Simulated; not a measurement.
Level of theory: DFT PBE, scalar-relativistic, plane waves, PAW. Cutoff 420 eV, Γ-centred meshes of about 0.25 Å⁻¹ or finer for metals and 0.3 Å⁻¹ for insulators (2π included), Gaussian smearing. These runs have no spin polarisation.

A search over trial structures of Sc2TiN3 gave this relaxed cell.

```yaml
crystal:
  lattice:
    - [3.11360, 0.00000, 0.00000]
    - [-1.55680, 2.69646, 0.00000]
    - [0.00000, 0.00000, 7.67065]
  atoms:
    - { symbol: Sc, position: [0.33333, 0.66667, 0.66986] }
    - { symbol: Sc, position: [0.66667, 0.33333, 0.33014] }
    - { symbol: Ti, position: [0.00000, 0.00000, 0.00000] }
    - { symbol: N, position: [0.66667, 0.33333, 0.84467] }
    - { symbol: N, position: [0.33333, 0.66667, 0.15533] }
    - { symbol: N, position: [0.00000, 0.00000, 0.50000] }
```

Task: Is it a true minimum?

Result: As far as tested, yes. The phonons on a 3×3×1 q mesh of the computed 6-atom cell show no imaginary mode. (Phonon run: 12×12×4 k mesh, Gaussian smearing of 0.10 eV.) After random moves of the atoms it relaxes back. The optical modes at Γ run from 176 to 592 cm⁻¹. Sc has 6 N at 2.22–2.24 Å, 3 Ti at 3.11 Å and 9 Sc at 3.11–3.17 Å; around Ti lie 6 N at 2.16 Å, 6 Sc at 3.11 Å and 6 Ti at 3.11 Å; N on a site of symmetry 3m is surrounded by 3 Ti at 2.16 Å and 3 Sc at 2.24 Å; around N on a site of symmetry -3m lie 6 Sc at 2.22 Å.

Phonons of metals hang on the k mesh and the smearing.

Wall time of the runs, where recorded: PBE cell relaxation (6 atoms), 23 s on one thread; PBE phonon run, 3.7 min on 3 threads. They ran on Intel Xeon 6975P-C (Granite Rapids). Launch command of the longer: `dft run input.yaml --threads 3 --pin off --max-ram 7680MiB --backend cpu --events-out ev --progress --plain --runs-dir out`. This isn't a like-for-like benchmark. The hosts were shared with other jobs. The program was a development build.
